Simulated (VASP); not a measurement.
# CdSe: training a force field on the fly

CdSe, P6_3mc (no. 186), 32 atoms in the cell. PBE, machine-learned force field trained on the fly; PAW potentials Cd, Se (PBE set).

## Input

INCAR.step1:
```
ALGO     = Fast           # electronic algorithm
ANDERSEN_PROB= 0.1          
EDIFF    = 1E-5           # SCF threshold, eV
ENCUT    = 310            # plane-wave cutoff, eV
IBRION   = 0              # ionic algorithm
ISIF     = 2              # what is computed and relaxed
ISMEAR   = 0              # smearing method
ISYM     = 0            
LCHARG   = F              # write CHGCAR
LREAL    = Auto         
LWAVE    = F              # write WAVECAR
MDALGO   = 1            
ML_CTIFOR= 1E-6         
ML_ICRITERIA= 0            
ML_LMLFF = T            
ML_MODE  = train        
ML_NMDINT= 1            
NELM     = 100            # most SCF steps
NELMIN   = 4            
NSW      = 80             # ionic steps
POTIM    = 2.0            # step
PREC     = Normal         # precision mode
RANDOM_SEED= 944744 0 0   
SIGMA    = 0.05           # smearing width, eV
TEBEG    = 1050          
```

INCAR.step2, as INCAR.step1 but for:
```
- ANDERSEN_PROB = 0.1
- MDALGO = 1
- ML_CTIFOR = 1E-6
- ML_ICRITERIA = 0
- ML_NMDINT = 1
- NSW = 80
- RANDOM_SEED = 944744 0 0
- TEBEG = 1050
+ LANGEVIN_GAMMA = 10 10
+ MDALGO = 3
+ ML_CTIFOR = 0.02
+ NSW = 1500
+ RANDOM_SEED = 639835 0 0
+ TEBEG = 630
+ TEEND = 1312
```

INCAR.step3:
```
ALGO     = Fast           # electronic algorithm
EDIFF    = 1E-5           # SCF threshold, eV
ENCUT    = 310            # plane-wave cutoff, eV
ISMEAR   = 0              # smearing method
ISYM     = 0            
LCHARG   = F              # write CHGCAR
LREAL    = Auto         
LWAVE    = F              # write WAVECAR
ML_LMLFF = T            
ML_MODE  = refit        
NELM     = 100            # most SCF steps
NELMIN   = 4            
PREC     = Normal         # precision mode
SIGMA    = 0.05           # smearing width, eV
```

INCAR.step4:
```
ENCUT    = 310            # plane-wave cutoff, eV
IBRION   = -1             # ionic algorithm
ISMEAR   = 0              # smearing method
ISYM     = 0            
LCHARG   = F              # write CHGCAR
LWAVE    = F              # write WAVECAR
ML_LMLFF = T            
ML_MODE  = run          
NSW      = 0              # ionic steps
NWRITE   = 2            
PREC     = Normal         # precision mode
SIGMA    = 0.05           # smearing width, eV
```

INCAR.step5:
```
ALGO     = Fast           # electronic algorithm
EDIFF    = 1E-5           # SCF threshold, eV
ENCUT    = 310            # plane-wave cutoff, eV
ISMEAR   = 0              # smearing method
ISYM     = 0            
LCHARG   = F              # write CHGCAR
LREAL    = Auto         
LWAVE    = F              # write WAVECAR
NELM     = 100            # most SCF steps
NELMIN   = 4            
PREC     = Normal         # precision mode
SIGMA    = 0.05           # smearing width, eV
```

INCAR.step6:
```
EDIFFG   = -2E-4          # ionic threshold
ENCUT    = 310            # plane-wave cutoff, eV
IBRION   = 2              # ionic algorithm
ISIF     = 2              # what is computed and relaxed
ISMEAR   = 0              # smearing method
ISYM     = 0            
LCHARG   = F              # write CHGCAR
LWAVE    = F              # write WAVECAR
ML_LMLFF = T            
ML_MODE  = run          
NSW      = 300            # ionic steps
NWRITE   = 0            
PREC     = Normal         # precision mode
SIGMA    = 0.05           # smearing width, eV
```

INCAR.step9, as INCAR.step6 but for:
```
- EDIFFG = -2E-4
- IBRION = 2
- NSW = 300
+ IBRION = 6
+ NFREE = 2
+ NSW = 1
+ PHON_LMC = T
+ PHON_NSTRUCT = -1
+ POTIM = 0.01
```

KPOINTS:
```
k-points
0
Gamma
  1 1 1
```

POSCAR.step1:
```
CdSe
1.0
    8.6000000000      0.0000000000      0.0000000000
   -4.3000000000      7.4478184726      0.0000000000
    0.0000000000      0.0000000000     14.0400000000
Cd Se
16 16
Direct
    0.3377699000      0.1694760100      0.2530836100
    0.3338242600      0.1571654200      0.7565709800
    0.3398409100      0.6754666800      0.2450258200
    0.3291467600      0.6610955700      0.7489233800
    0.8307491500      0.1627978000      0.2496418500
    0.8297576400      0.1616651000      0.7438448800
    0.8401777400      0.6682854800      0.2492027900
    0.8206462100      0.6623894900      0.7479694900
    0.1686055800      0.3305536700     -0.0048568100
    0.1666826000      0.3279697300      0.5000778600
    0.1748085400      0.8338129000     -0.0043563300
    0.1637957400      0.8407406000      0.4996712100
    0.6794087400      0.3367554800     -0.0079212200
    0.6689124300      0.3309321000      0.4972484500
    0.6560557400      0.8318116000      0.0055101100
    0.6754003300      0.8446503500      0.4982293000
    0.3197607300      0.1565891200      0.4429179500
    0.3249131000      0.1651640000      0.9465539000
    0.3404290700      0.6722455600      0.4406952000
    0.3359969900      0.6717788300      0.9369157400
    0.8232696900      0.1533909200      0.4423286200
    0.8347535700      0.1640520500      0.9384679600
    0.8328315700      0.6592646200      0.4486281200
    0.8359261200      0.6666565000      0.9415838400
    0.1584856700      0.3376789800      0.1942962100
    0.1723930900      0.3375289100      0.6910613200
    0.1735232100      0.8366550700      0.1940268700
    0.1550321400      0.8246671000      0.6978840900
    0.6671853200      0.3367840800      0.1915801800
    0.6647116100      0.3181458000      0.6937671100
    0.6674287900      0.8390666700      0.1902137400
    0.6627574800      0.8303107600      0.6879269200
```

Commands (each step's output is kept before the next begins):
```
cat potpaw_PBE.64/Cd/POTCAR potpaw_PBE.64/Se/POTCAR > POTCAR
cp INCAR.step1 INCAR
cp POSCAR.step1 POSCAR
mpirun -np 8 vasp_gam > vasp.out
cp ML_ABN ../ML_AB
cp CONTCAR POSCAR
cp ../ML_AB ML_AB
cp INCAR.step2 INCAR
mpirun -np 8 vasp_gam > vasp.out
cp ML_ABN ../ML_AB
cp CONTCAR POSCAR
cp ../ML_AB ML_AB
cp INCAR.step3 INCAR
mpirun -np 8 vasp_gam > vasp.out
cp ML_FFN ../ML_FF
cp ../ML_FF ML_FF
rm ML_AB
cp INCAR.step4 INCAR
mpirun -np 8 vasp_gam > vasp.out
cp INCAR.step5 INCAR
mpirun -np 8 vasp_gam > vasp.out
cp INCAR.step6 INCAR
cp POSCAR.step1 POSCAR
mpirun -np 8 vasp_gam > vasp.out
cp CONTCAR ../POSCAR.min
cp CONTCAR POSCAR
cp INCAR.step5 INCAR
mpirun -np 8 vasp_gam > vasp.out
cp INCAR.step4 INCAR
mpirun -np 8 vasp_gam > vasp.out
cp INCAR.step9 INCAR
mpirun -np 8 vasp_gam > vasp.out
cp DYNMATFULL ../DYNMATFULL
```

## Result

- Force error of the fit (eV/Å): 0.073
- Energy error of the fit (eV/atom): 0.0028
- DFT steps: 261

The training runs are MD at 630 to 1312 K, 3.2 ps in all.

Between the last frame of the training run and the structure relaxed on the force field, the force field gives 6.260 eV and DFT 6.317 eV.

So the force field is off by 0.06 eV there.

ML_LOGFILE.step1:
```
# STATUS This line describes the overall status of each step.
# STATUS
# STATUS nstep ..... MD time step or input structure counter
# STATUS state ..... One-word description of step action
# STATUS             - "accurate"  (1) : Errors are low, force field is used
# STATUS             - "threshold" (2) : Errors exceeded threshold, structure is sampled from ab initio
# STATUS             - "learning"  (3) : Stored configurations are used for training force field
# STATUS             - "critical"  (4) : Errors are high, ab initio sampling and learning is enforced
# STATUS             - "predict"   (5) : Force field is used in prediction mode only, no error checking
# STATUS             - "predfast"  (6) : Prediction mode only, no error checking, no error estimates
# STATUS             - "interval"  (7) : Errors exceeded threshold, but too close to last sampling (ML_NMDINT)
# STATUS is ........ Integer representation of above one-word description (integer in parenthesis)
# STATUS doabin .... Perform ab initio calculation (T/F)
# STATUS iff ....... Force field available (T/F, False after startup hints to possible convergence problems)
[... 34 lines left out ...]
BEEF                   77   1.00000000E-06   1.73205081E-05   1.00000000E-05   1.00000000E-06   0.00000000E+00   0.00000000E+00
BEEF                   78   1.00000000E-06   1.73205081E-05   1.00000000E-05   1.00000000E-06   0.00000000E+00   0.00000000E+00
BEEF                   79   1.00000000E-06   1.73205081E-05   1.00000000E-05   1.00000000E-06   0.00000000E+00   0.00000000E+00
BEEF                   80   1.00000000E-06   1.73205081E-05   1.00000000E-05   1.00000000E-06   0.00000000E+00   0.00000000E+00
ERR                    77   1.05312834E-02   6.33081529E-01   4.52704158E+01
ERR                    78   1.05312834E-02   6.33081529E-01   4.52704158E+01
ERR                    79   1.05312834E-02   6.33081529E-01   4.52704158E+01
ERR                    80   1.05312834E-02   6.33081529E-01   4.52704158E+01
```

ML_LOGFILE.step2:
```
# STATUS This line describes the overall status of each step.
# STATUS
# STATUS nstep ..... MD time step or input structure counter
# STATUS state ..... One-word description of step action
# STATUS             - "accurate"  (1) : Errors are low, force field is used
# STATUS             - "threshold" (2) : Errors exceeded threshold, structure is sampled from ab initio
# STATUS             - "learning"  (3) : Stored configurations are used for training force field
# STATUS             - "critical"  (4) : Errors are high, ab initio sampling and learning is enforced
# STATUS             - "predict"   (5) : Force field is used in prediction mode only, no error checking
# STATUS             - "predfast"  (6) : Prediction mode only, no error checking, no error estimates
# STATUS             - "interval"  (7) : Errors exceeded threshold, but too close to last sampling (ML_NMDINT)
# STATUS is ........ Integer representation of above one-word description (integer in parenthesis)
# STATUS doabin .... Perform ab initio calculation (T/F)
# STATUS iff ....... Force field available (T/F, False after startup hints to possible convergence problems)
[... 34 lines left out ...]
BEEF                 1497   7.02936661E-05   1.14527870E-01   4.66498553E-02   8.67368315E-02   1.12217496E+00   8.37559113E-01
BEEF                 1498   7.10355074E-05   1.18078841E-01   4.76210520E-02   8.67368315E-02   1.14487122E+00   8.57064623E-01
BEEF                 1499   7.18096804E-05   1.22090680E-01   4.86083183E-02   8.67368315E-02   1.16826324E+00   8.76684702E-01
BEEF                 1500   6.79837180E-05   9.85867813E-02   4.21918409E-02   8.93929213E-02   1.01850240E+00   7.34847518E-01
ERR                  1451   2.94698771E-03   7.63062224E-02   1.72614704E+00
ERR                  1470   2.90461718E-03   7.66719270E-02   1.73489319E+00
ERR                  1487   2.91408564E-03   7.68903400E-02   1.74180697E+00
ERR                  1500   2.93115372E-03   7.70647980E-02   1.72973404E+00
```

ML_LOGFILE.step3:
```
# STATUS This line describes the overall status of each step.
# STATUS
# STATUS nstep ..... MD time step or input structure counter
# STATUS state ..... One-word description of step action
# STATUS             - "accurate"  (1) : Errors are low, force field is used
# STATUS             - "threshold" (2) : Errors exceeded threshold, structure is sampled from ab initio
# STATUS             - "learning"  (3) : Stored configurations are used for training force field
# STATUS             - "critical"  (4) : Errors are high, ab initio sampling and learning is enforced
# STATUS             - "predict"   (5) : Force field is used in prediction mode only, no error checking
# STATUS             - "predfast"  (6) : Prediction mode only, no error checking, no error estimates
# STATUS             - "interval"  (7) : Errors exceeded threshold, but too close to last sampling (ML_NMDINT)
# STATUS is ........ Integer representation of above one-word description (integer in parenthesis)
# STATUS doabin .... Perform ab initio calculation (T/F)
# STATUS iff ....... Force field available (T/F, False after startup hints to possible convergence problems)
[... 19 lines left out ...]
# BEEF bee_max_stress ... Bayesian error estimate of stresses (max) (kB)
# BEEF bee_ave_stress ... Bayesian error estimate of stresses (average) (kB)
# BEEF              nstep       bee_energy    bee_max_force    bee_ave_force        threshold   bee_max_stress   bee_ave_stress
# BEEF                  2                3                4                5                6                7                8
# SPRSC This line shows the results of sparsification regarding the number
# SPRSC of reference structures and local reference configurations.
# SPRSC
STATUS                  0  learning  3      T      F         0         0
STATUS                  1  accurate  1      F      T         1         1
SPRSC                   0       202       202 Cd      1088      1088 Se      1075      1075
ERR                     0   2.75316306E-03   7.30129299E-02   1.56893621E+00
```

VASP 6.6.1 took 997 s on 8 cores (Intel Xeon 6975P-C (Granite Rapids)), a shared host.
